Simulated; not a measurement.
perovskite-structured BaThO3

The computed numbers are results of PBE, scalar-relativistic (no spin polarisation) in a plane-wave PAW code at 420 eV, Γ-centred 6×6×6 mesh, 0.05 eV Gaussian smearing; PAW files: the program's generated set soft_2.

```yaml
crystal:
  lattice:
    - [4.59286, 0.00000, 0.00000]
    - [0.00000, 4.59286, 0.00000]
    - [0.00000, 0.00000, 4.59286]
  atoms:
    - { symbol: Ba, position: [0.00000, 0.00000, 0.00000] }
    - { symbol: Th, position: [0.50000, 0.50000, 0.50000] }
    - { symbol: O, position: [0.00000, 0.50000, 0.50000] }
    - { symbol: O, position: [0.50000, 0.50000, 0.00000] }
    - { symbol: O, position: [0.50000, 0.00000, 0.50000] }
```

The compound is reported in the structure type of the start. The ideal cubic cell shuts out tilts of the octahedra, which such structures often take.

Elastic constants come from the stress of slightly strained cells with relaxed atoms, in GPa, Voigt order xx, yy, zz, yz, xz, xy in the Cartesian frame of the vectors above.

```
207.9  63.3  63.3   0.0   0.0   0.0
 63.3 207.9  63.3   0.0   0.0   0.0
 63.3  63.3 207.9   0.0   0.0   0.0
  0.0   0.0   0.0  39.5   0.0   0.0
  0.0   0.0   0.0   0.0  39.5   0.0
  0.0   0.0   0.0   0.0   0.0  39.5
```

Question: Work out the Voigt, Reuss and Hill moduli.

Answer: Voigt: K = (C11 + C22 + C33 + 2(C12 + C13 + C23))/9 = 111 GPa, G = (C11 + C22 + C33 − C12 − C13 − C23 + 3(C44 + C55 + C66))/15 = 53 GPa. Reuss, from the compliances S = C⁻¹: K = 111 GPa, G = 48 GPa. Hill means: K = 111 GPa, G = 50 GPa.

Question: And Young's modulus, Poisson's ratio, Pugh's ratio and the anisotropy?

Answer: E = 9KG/(3K + G) = 131 GPa, ν = (3K − 2G)/(6K + 2G) = 0.30, K/G = 2.21 (over the 1.75 that Pugh's rule, made for metals, takes as the line between brittle and ductile), universal anisotropy index 5G_V/G_R + K_V/K_R − 6 = 0.45. The eigenvalues of C are 40, 40, 40, 145, 145, 334 GPa, all positive.

Question: What sound velocities and Debye temperature follow for a polycrystal?

Answer: With a density of 7.153 g/cm³ (mean mass 83.5 u, 19.38 Å³/atom), K = 111.5 and G = 50.4 GPa from the unrounded constants, v_l = √((K + 4G/3)/ρ) = 5000 m/s and v_t = √(G/ρ) = 2650 m/s. The mean [(1/v_l³ + 2/v_t³)/3]^(−1/3) is 2970 m/s, and θ_D = (ħ/k_B)(6π²/V)^(1/3) v_m ≈ 330 K, with V the volume an atom. This is the low-temperature, elastic estimate.

For a cubic crystal three numbers say it all: C11 = 207.9, C12 = 63.3, C44 = 39.5 GPa. K = (C11 + 2C12)/3 = 111.5 GPa. The two shear moduli are C44 and C′ = (C11 − C12)/2 = 72.3 GPa, so Zener's ratio C44/C′ is 0.55: the crystal is stiffest along ⟨100⟩ and softest along ⟨111⟩. The Cauchy pressure C12 − C44 is 24 GPa; pair forces would make it zero if every atom sat on a centre of inversion, as here.

The equation of state, an independent route, gives B0 = 111 GPa, against 112 GPa here.

These numbers lack spin–orbit coupling.

The elastic anisotropy follows from the corner-sharing Th–O framework. Strain along ⟨100⟩ directly stretches or compresses the straight Th–O–Th chains, so C11 is large, whereas the shear measured by C44 mainly changes bond angles and leaves the Th–O lengths unchanged to first order. The large Ba site probably adds little resistance, since Th⁴⁺ expands the framework beyond what Ba²⁺ fills well.

The positive Cauchy pressure points to forces beyond central pair interactions, plausibly from oxygen polarisability and some covalent mixing of O 2p with Th 6d and 5f states. It is not a sign of metallic bonding, and together with Pugh's ratio it doesn't make a ductile material of an ionic oxide, where brittle fracture is the normal expectation.

The positive eigenvalues establish stability against small homogeneous strains only, not against zone-boundary phonons. The close match of the two bulk moduli supports the numerical consistency of the calculation, not the accuracy of the functional.

Wall time of the runs with 5 atoms in the input, where recorded: PBE single point (8 runs), 0.39 to 6.3 s each; PBE elastic-constant run, 3.1 s. They ran on 4 threads of AMD EPYC 9R45 (Zen 5). Launch command: `dft run input.yaml --threads 4 --pin off --max-ram 8192MiB --backend cpu --events-out ev --progress --plain --runs-dir out`. The times give a sense of scale, and aren't a controlled comparison. The hosts were shared, so the times are rough. The program was a development build.
